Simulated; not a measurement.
Elements on the sites of an ideal diamond lattice, at a guessed lattice constant:

```yaml
crystal:
  lattice:
    - [-5.66819, 5.66819, 0.00000]
    - [-5.66819, 0.00000, 5.66819]
    - [0.00000, 5.66819, 5.66819]
  atoms:
    - { symbol: C, position: [0.37500, 0.37500, 0.37500] }
    - { symbol: C, position: [0.37500, 0.87500, 0.87500] }
    - { symbol: C, position: [0.87500, 0.37500, 0.87500] }
    - { symbol: C, position: [0.37500, 0.37500, 0.87500] }
    - { symbol: Si, position: [0.00000, 0.00000, 0.00000] }
    - { symbol: Si, position: [0.00000, 0.50000, 0.00000] }
    - { symbol: Si, position: [0.87500, 0.87500, 0.37500] }
    - { symbol: Si, position: [0.37500, 0.87500, 0.37500] }
    - { symbol: Sn, position: [0.50000, 0.00000, 0.50000] }
    - { symbol: Sn, position: [0.00000, 0.50000, 0.50000] }
    - { symbol: Sn, position: [0.50000, 0.50000, 0.50000] }
    - { symbol: Sn, position: [0.87500, 0.87500, 0.87500] }
    - { symbol: Pb, position: [0.50000, 0.00000, 0.00000] }
    - { symbol: Pb, position: [0.00000, 0.00000, 0.50000] }
    - { symbol: Pb, position: [0.50000, 0.50000, 0.00000] }
    - { symbol: Pb, position: [0.87500, 0.37500, 0.37500] }
```

Cell and atoms were relaxed without symmetry on coarser meshes and computed once more. These are results of DFT PBE, scalar-relativistic, plane waves, PAW, not measurements.

Settings: cutoff 420 eV, Γ-centred mesh 4×5×6 on the computed 16-atom cell, Gaussian smearing of 0.10 eV; no spin polarisation.

The relaxation ran on 2×2×2 (shifted) and then 3×3×4 k points with a smearing of 0.1 eV, from sites shaken by 0.02 Å.

What does the relaxation give?

A volume of 23.63 Å³/atom and no gap on the mesh. It lies 0.74 eV/atom above the elements' standard states (static lattices, no corrections for gases). The atoms leave their sites by 0.78 Å (root mean square) and 1.38 Å at most, and the cell stretches by up to 17.5 % at fixed volume, so the lattice hasn't survived.

```
CELL_PARAMETERS angstrom
-5.94729 6.98386 -0.17293
-5.59665 0.16787 5.45044
-0.59402 6.24906 5.04172
ATOMIC_POSITIONS crystal
C 0.37617 0.39213 0.37875
C 0.34443 0.89326 0.85856
C 0.01427 0.29560 0.92272
C 0.34931 0.36914 0.88193
Si 0.09197 0.02441 0.98160
Si 0.09535 0.40961 0.99069
Si 0.81550 0.87814 0.25316
Si 0.27294 0.89360 0.45418
Sn 0.44561 0.05788 0.48938
Sn 0.05974 0.49428 0.58905
Sn 0.46225 0.50492 0.50713
Sn 0.94513 0.81938 0.87920
Pb 0.46493 0.01138 0.97557
Pb 0.91687 0.97664 0.46944
Pb 0.48766 0.51940 0.95578
Pb 0.85644 0.45925 0.42134
```

Spin-orbit coupling is left out, which matters for the bands of heavy elements.

Cost: 2 runs of about 28 core-minutes in all (earlier runs that led there not counted), on Intel Xeon Processor @ 2.50GHz (Skylake/Cascade Lake) (shared hosts).